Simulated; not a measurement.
# NiN₂, single run

Run with:

```bash
dft run input.yaml --threads 1 --pin off --max-ram 2560MiB --backend cpu --events-out ev --progress --plain --runs-dir out
```

The input file (plane waves):

```yaml
crystal:
  lattice:
    - [4.422721, 0.0, 0.0]
    - [0.0, 4.422721, 0.0]
    - [0.0, 0.0, 3.127908]
  atoms:
    - { symbol: "N", position: [0.313, 0.313, 0.0] }
    - { symbol: "N", position: [0.187, 0.813, 0.5] }
    - { symbol: "N", position: [0.687, 0.687, 0.0] }
    - { symbol: "N", position: [0.813, 0.187, 0.5] }
    - { symbol: Ni, position: [0.0, 0.0, 0.0] }
    - { symbol: Ni, position: [0.5, 0.5, 0.5] }
  symmetry: { tolerance: 0.0003 }
kpoints:
  mp_grid: { grid: [4, 4, 6], shift: [0, 0, 0] }
magnetization:
  spin_polarized: false
scf:
  occupations: { method: fermi_dirac, width: 0.3 }
  n_extra_bands: 0
  max_iter: 75
hamiltonian:
  pseudopotentials: { kind: paw }
  xc: pbesol
basis:
  ecutwfc: 420
output:
  forces: true
  stress: true
  eigenvalues: true
```

Origin of the cell: a known structure type with other elements, at an estimated volume, so it need not be a known compound.

Output:

```
Error: inconsistent input (scf.n_extra_bands, scf.occupations.method): n_bands = 28 leaves no empty band above the 28 bands per channel that the deck's 56 electrons occupy, and the occupations search for the Fermi level (a smearing at a finite width, or tetrahedra): a level found among occupied bands alone can fill a metal as an insulator; raise scf.n_extra_bands until at least […]
```

Why did it fail?

It holds too few bands: `scf.n_extra_bands` typed as 0; `scf.occupations` typed as { method: fermi_dirac, width: 0.3 }. The program refused the input.

The run behind this (6 atoms in its input) lasted 0.1 s of wall time on one thread of Intel Xeon 6975P-C (Granite Rapids). The host was shared with other jobs. The program was a development build.
